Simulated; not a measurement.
All numbers below come from an electronic-structure code, DFT PBE, scalar-relativistic, plane waves, PAW. Settings: cutoff 420 eV, Γ-centred meshes spaced at most about 0.3 Å⁻¹, and about 0.25 Å⁻¹ or finer for metals (2π included), Gaussian smearing. No spin polarisation.

These are static total energies at zero pressure.

Two forms of ReS3 were relaxed alike.

A. Space group Im-3m (No. 229), cubic, a = 4.923 Å. Around Re lie 6 S at 2.46 Å; around S lie 2 Re at 2.46 Å and 4 S at 2.46 Å.

B. Space group P4/mmm (No. 123), tetragonal, a = 2.839 Å, c = 9.504 Å. Re has 8 S at 2.50 Å and 4 Re at 2.84 Å; S on a site of symmetry 4/mmm has 4 S at 2.84 Å; S on a site of symmetry 4mm is surrounded by 4 Re at 2.50 Å and 5 S at 2.84–2.98 Å.

Problem. Which would you expect to be lower, and how large is the difference?

Solution. B is lower, by 0.35 eV/atom. A has space group Im-3m (No. 229), 14.9 Å³/atom and no gap on its mesh; B has space group P4/mmm (No. 123), 19.2 Å³/atom and no gap. Counting S atoms around Re (those within 1.25 times the shortest such distance or 1.15 times the sum of covalent radii), A has Re 6 and B has Re 8. Even the lower one lies +0.24 eV/atom against the reference forms of the elements (uncorrected), so neither is stable at this level. Both come from invented guesses. Shaken at random and relaxed again, B came back. The lowest form computed isn't among them: it has space group P6_3/mmc (No. 194), 30.0 Å³/atom and lies 0.35 eV/atom below the best shown.

Weakly bound directions are ill-defined at this level, which has no dispersion term (P4/mmm), and this can change margins and order among such cells. These runs have no spin–orbit coupling, which can matter for Re. In Im-3m, P4/mmm an odd number of electrons in the primitive cell allows no gap without spin; a larger cell or a magnetic state could open one. Cells without such a test can be saddle points. Some candidate types were left out of the draw beforehand, so a known form may be missing.
